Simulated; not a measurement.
Level of theory: DFT PBE, scalar-relativistic, plane waves, PAW, and for the lanthanide a 4f-in-core norm-conserving potential. All cells share a 690 eV cutoff and Γ-centred k meshes spaced at most about 0.3 Å⁻¹ (about 0.25 or finer for metals, 2π included). No spin polarisation.

All energies are static (0 K, no zero-point motion).

Question: Order these relaxed structures of TmF by energy, lowest first, with the energy over the lowest of them.
1.

Space group F-43m (No. 216). a = 5.410 Å, b = 5.410 Å, c = 5.410 Å, α = 90.00°, β = 90.00°, γ = 90.00°
| atom | site | symmetry | x | y | z |
| --- | --- | --- | --- | --- | --- |
| Tm | 4a | -43m | 0.0000 | 0.0000 | 0.0000 |
| F | 4d | -43m | 0.2500 | 0.2500 | 0.7500 |

2.

Space group Pm-3m (No. 221). a = 3.288 Å, b = 3.288 Å, c = 3.288 Å, α = 90.00°, β = 90.00°, γ = 90.00°
```json
{"atom": "Tm", "site": "1b", "symmetry": "m-3m", "x": "0.5000", "y": "0.5000", "z": "0.5000"}
{"atom": "F", "site": "1a", "symmetry": "m-3m", "x": "0.0000", "y": "0.0000", "z": "0.0000"}
```

3.

Space group P-6m2 (No. 187). a = 3.251 Å, b = 3.251 Å, c = 3.847 Å, α = 90.00°, β = 90.00°, γ = 120.00°
| atom | site | symmetry | x | y | z |
| --- | --- | --- | --- | --- | --- |
| Tm | 1e | -6m2 | 0.6667 | 0.3333 | 0.0000 |
| F | 1b | -6m2 | 0.0000 | 0.0000 | 0.5000 |

Answer: 1 (0 meV/atom), 3 (304 meV/atom), 2 (852 meV/atom). Forms: cell 1 zinc blende type, F-43m; cell 3 tungsten carbide type, P-6m2; cell 2 caesium chloride type, Pm-3m. Counting F atoms around Tm (those within 1.25 times the shortest such distance or 1.15 times the sum of covalent radii, 1.27 where that leaves under three): cell 1 has Tm 4; cell 3 has Tm 6; cell 2 has Tm 8. All come from invented guesses. The lowest form computed isn't among them: it has space group P4/mmm (No. 123), 25.0 Å³/atom and lies 74 meV/atom below the best shown.

Cells relaxed within their symmetry can be saddle points. Some types were kept out of the candidates beforehand, so the set may lack a known form.

The lanthanide is trivalent by construction, without f bands, f moments or other valences.
